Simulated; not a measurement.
Put Si3Ge2 in Imma (No. 74): Si on 4e and 8h; Ge on 8h. The guess for Si3Ge2 was proposed by analogy with related compounds.

All numbers below come from an electronic-structure code, DFT PBE, scalar-relativistic, plane waves, PAW. Cutoff 420 eV, Γ-centred mesh, Gaussian smearing, no spin polarisation.

The zero of energy is the elements' standard structures at the same level; no fitted shifts are applied.

Problem. Which cell and coordinates does it relax to?

Solution.

Space group Imma (No. 74). a = 3.941 Å, b = 19.719 Å, c = 5.575 Å, α = 90.00°, β = 90.00°, γ = 90.00°
| atom | site | symmetry | x | y | z |
| --- | --- | --- | --- | --- | --- |
| Si | 4e | mm2 | 0.0000 | 0.2500 | 0.6282 |
| Si | 8h | m.. | 0.0000 | 0.1540 | 0.3707 |
| Ge | 8h | m.. | 0.5000 | 0.4469 | 0.8814 |

Around Si on a site of symmetry mm2 lie 4 Si at 2.38–2.39 Å; around Si on a site of symmetry m lie 3 Si at 2.38–2.39 Å and 1 Ge at 2.42 Å; Ge has 1 Si at 2.42 Å and 3 Ge at 2.46–2.48 Å. Another local minimum with the same sites may exist.

Problem. And its energy and gap?

Solution. The energy over the elements is +0.012 eV/atom. The gap on the 12×12×12 mesh of the 10-atom cell is 0.41 eV. The formation energy is too near zero to say whether this cell lies below the elements.

The last run used Gaussian smearing of 0.02 eV. Kohn–Sham gaps at this level usually fall short of measured ones. Symmetry constrained the relaxation, so the result can be a saddle point.

Time and hardware: of two of the runs behind this (PBE cell relaxation; inputs of 10 atoms), the shorter needed 62 s of wall time and the longer 14 min, on one thread of Arm Neoverse V2. Launch command: `dft run input.yaml --threads 1 --pin off --max-ram 2560MiB --backend cpu --events-out ev --progress --plain --runs-dir out`. The hosts were shared, and the program was a development build.
